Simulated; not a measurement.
Input and output of a one-shot G0W0 calculation on an ordered 4-atom cell of InGaN2 on the wurtzite lattice (P3m1) (a plane-wave code, G0W0@r2SCAN with 122 empty bands, a screening cutoff of 100 eV and a 6×6×4 mesh). The geometry is the r2SCAN minimum.

input.yaml:
```yaml
crystal:
  lattice:
    - [3.3593858867, 0.0, 0.0]
    - [-1.6796929434, 2.909313519, 0.0]
    - [0.0, 0.0, 5.5048038493]
  atoms:
    - { symbol: Ga, position: [0.3333333333, 0.6666666667, 0.0024208226] }
    - { symbol: In, position: [0.6666666667, 0.3333333333, 0.5002698727] }
    - { symbol: "N", position: [0.3333333333, 0.6666666667, 0.351695419] }
    - { symbol: "N", position: [0.6666666667, 0.3333333333, 0.8956138857] }
kpoints:
  mp_grid: { grid: [6, 6, 4] }
hamiltonian:
  xc: r2scan
scf:
  occupations: { method: fixed }
gw:
  n_empty_bands: 122
  ecut_chi: 100
  qp_bands: [v2, c2]
  qp_kpoints: band_edges
  screening: { model: contour_deformation }
```

Wall time 13 s on 1 × NVIDIA H100 80GB HBM3 with 2 threads of AMD EPYC 7R13 Processor (Zen 3), with other jobs on the host; peak host memory 1.5 GiB.

Output, abridged:
```
Functional definition: r2SCAN
Crystal: 4 atoms, lattice volume = 53.801 Å³
Basis set: ecut = 500 eV, 1365 PW (Γ)
Bands: 22, of which v1, the nominal top of the filled ones, is band 18 counted from 1 (17 counted from 0)
Symmetry: 6 space group operations
Space group: P3m1 (ITA 156)
k-points: 24 of 144 (time reversal used)
SCF converged after 7 iterations
Free energy (F): -10172.876957 eV
Fermi energy:    9.494623 eV
--- Band table (eV; the first three rows and the last of 24) ---
  k-point 0: bands = […, 2.8228, 8.2540, 8.2540, 9.1818, 9.4946, 9.4946, 10.1613, 13.2987, 17.6183, 19.2240]
  k-point 1: bands = […, 3.6967, 7.6555, 8.3604, 8.3604, 9.3774, 9.3774, 11.4891, 13.2810, 17.1924, 19.2343]
  k-point 2: bands = […, 5.3487, 5.8428, 8.4995, 8.4995, 9.2273, 9.2273, 12.4932, 13.1165, 16.6797, 18.7692]
  k-point 23: bands = […, 3.3678, 4.1257, 5.3637, 5.9486, 7.6425, 8.2143, 15.3854, 15.4563, 15.8198, 17.1569]
--- G₀W₀: contour deformation, 7 samples at zero and on the imaginary axis and 2 off it, 144 q-points, 122 empty bands' worth ---
    ik  band        ε_KS         Σx   Σc(E_QP)       V_xc       Z   E_QP_lin       E_QP  E_QP is
     0    17      9.4946   -23.0460     3.0948   -19.9558  0.7182     9.4992     9.4992  root
     0    18      9.4946   -23.0460     3.0948   -19.9558  0.7182     9.4992     9.4992  root
     0    19     10.1613   -11.2396    -3.2077   -14.8380  0.7549    10.5697    10.5520  root
     0    20     13.2987    -9.6644    -4.2803   -14.3785  0.7552    13.7569    13.7324  root
     1    17      9.3774   -22.9355     3.1512   -19.7732  0.7175     9.3664     9.3664  root
     1    18      9.3774   -22.9355     3.1512   -19.7732  0.7175     9.3664     9.3664  root
     1    19     11.4891   -12.4083    -3.0862   -15.9642  0.7429    11.9890    11.9587  root
     1    20     13.2810    -9.8284    -4.2552   -14.5435  0.7509    13.7699    13.7409  root
     2    17      9.2273   -22.7699     3.2273   -19.5126  0.7166     9.1973     9.1974  root
     2    18      9.2273   -22.7699     3.2273   -19.5126  0.7166     9.1973     9.1974  root
     2    19     12.4932   -10.7733    -3.8779   -15.1649  0.7425    13.0482    13.0070  root
     2    20     13.1165   -10.9566    -4.0132   -15.4845  0.7400    13.6732    13.6312  root
     3    17      9.0405   -22.6165     3.0402   -19.5405  0.7177     9.0046     9.0047  root
     3    18      9.2736   -22.8918     3.1589   -19.7108  0.7173     9.2514     9.2515  root
     3    19     11.8000   -12.1808    -3.1898   -15.8513  0.7420    12.3132    12.2807  root
     3    20     14.4476    -9.9835    -4.5098   -15.0099  0.7429    15.0065    14.9641  root
     4    17      8.8106   -22.3625     3.1545   -19.1370  0.7161     8.7394     8.7397  root
     4    18      9.1064   -22.7161     3.2167   -19.4556  0.7163     9.0625     9.0627  root
     4    19     12.4730   -11.8474    -3.5295   -15.8969  0.7374    13.0354    12.9930  root
     4    20     14.3421   -10.1132    -4.5028   -15.1520  0.7394    14.9265    14.8780  root
     5    17      8.2475   -21.6937     3.3228   -18.2204  0.7113     8.0950     8.0970  root
     5    18      8.9030   -22.5084     3.2979   -19.1402  0.7150     8.8323     8.8327  root
     5    19     13.1972   -10.8641    -4.0226   -15.4254  0.7325    13.7845    13.7359  root
     5    20     14.0394   -10.8447    -4.2847   -15.6870  0.7345    14.6518    14.5969  root
     6    17      8.6857   -22.2429     3.1693   -18.9877  0.7154     8.5993     8.5998  root
     6    18      9.1215   -22.7507     3.2103   -19.4979  0.7165     9.0789     9.0791  root
     6    19     12.2892   -11.5527    -3.5149   -15.5663  0.7404    12.8248    12.7879  root
     6    20     14.4020   -10.1815    -4.4896   -15.2077  0.7379    14.9871    14.9386  root
     7    17      8.1900   -21.6772     3.2089   -18.3304  0.7132     8.0506     8.0521  root
     7    18      8.8066   -22.4873     3.2764   -19.1392  0.7151     8.7345     8.7349  root
     7    19     13.3386   -10.3809    -4.0736   -14.9461  0.7398    13.8660    13.8301  root
     7    20     14.9853    -8.8136    -4.5179   -13.7052  0.7506    15.3758    15.3591  root
     8    17      8.3220   -21.9370     3.2570   -18.5718  0.7131     8.2129     8.2138  root
     8    18      8.5770   -22.2496     3.3344   -18.8166  0.7134     8.4776     8.4784  root
     8    19     13.4705    -9.5095    -4.1621   -14.0845  0.7462    13.9048    13.8833  root
     8    20     14.7762    -9.2359    -4.4438   -14.0927  0.7413    15.2112    15.1893  root
  […]
```

The rows of the band table are 0: (0, 0, 0) = Γ, 1: (0, 0, 1/4), 2: (0, 0, -1/2), 23: (1/3, 1/3, -1/2).

The points are ik 0 = (0, 0, 0) (Γ), ik 1 = (0, 0, 1/4), ik 2 = (0, 0, -1/2), ik 3 = (0, 1/6, 0), ik 4 = (0, 1/6, 1/4), ik 5 = (0, 1/6, -1/2), ik 6 = (0, 1/6, -1/4), ik 7 = (0, 1/3, 0), ik 8 = (0, 1/3, 1/4), ik 9 = (0, 1/3, -1/2), ik 10 = (0, 1/3, -1/4), ik 11 = (0, -1/2, 0); band 18 is the last filled one.

Over the mesh points the r2SCAN gap of 0.67 eV becomes a quasiparticle gap of 1.05 eV (direct at Γ), a change of +0.38 eV. Renormalisation factors Z lie between 0.70 and 0.76. No extrapolation in bands, cutoff or mesh was made for G0W0.

Note: simulated data, non-magnetic, for a generated structure that need not be the stable one.

The runs are scalar-relativistic, without spin-orbit coupling.

For so narrow a gap this mesh doesn't settle the screening, and the bands and cutoff are finite.

With a shallow d shell on the cation, G0W0 converges slowly in bands and cutoff, so these values are in doubt.
